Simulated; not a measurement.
Level of theory: DFT PBE, scalar-relativistic, plane waves, PAW, and for the lanthanide a 4f-in-core norm-conserving potential. All cells share a 630 eV cutoff and Γ-centred k meshes spaced at most about 0.3 Å⁻¹ (about 0.25 or finer for metals, 2π included). No spin polarisation.

Temperature and zero-point effects are left out.

Question: Which of these relaxed structures of Dy2B is the lowest in energy?
1.

```
CELL_PARAMETERS angstrom
4.31316 0.00000 0.00000
0.00000 4.31316 0.00000
0.00000 0.00000 6.76753
ATOMIC_POSITIONS crystal
Dy 0.00000 0.50000 0.38792
Dy 0.50000 0.00000 0.61208
Dy 0.00000 0.00000 0.00000
Dy 0.50000 0.50000 0.00000
B 0.00000 0.50000 0.75503
B 0.50000 0.00000 0.24497
```

2.

```
CELL_PARAMETERS angstrom
3.71787 0.00000 0.00000
-1.85893 3.21977 0.00000
0.00000 0.00000 6.39597
ATOMIC_POSITIONS crystal
Dy 0.66667 0.33333 0.78025
Dy 0.33333 0.66667 0.21975
B 0.00000 0.00000 0.00000
```

Answer: 2. The other, cell 1, lies 52 meV/atom higher. Forms: cell 2 anti-cadmium iodide type, P-3m1; cell 1 P4/nmm. Counting B atoms around Dy (those within 1.25 times the shortest such distance or 1.15 times the sum of covalent radii, 1.27 where that leaves under three; a plus sign parts nearer from farther groups; a slash parts the counts of unlike sites): cell 2 has Dy 3; cell 1 has Dy 4/1+4. Both come from invented guesses. Even the lowest of the cells shown lies +0.08 eV/atom against the elements.

Cells relaxed within their symmetry can be saddle points. Some structure types and database cells were kept out of the candidates from the start, so a known form may be missing.

The lanthanide is trivalent by construction, without f bands, f moments or other valences. The reference runs of the other elements, and any phases without the lanthanide, used 420 eV, which shifts energies against them by under 10 meV/atom. The lanthanide's reference is the lowest of its hcp, dhcp and fcc cells.
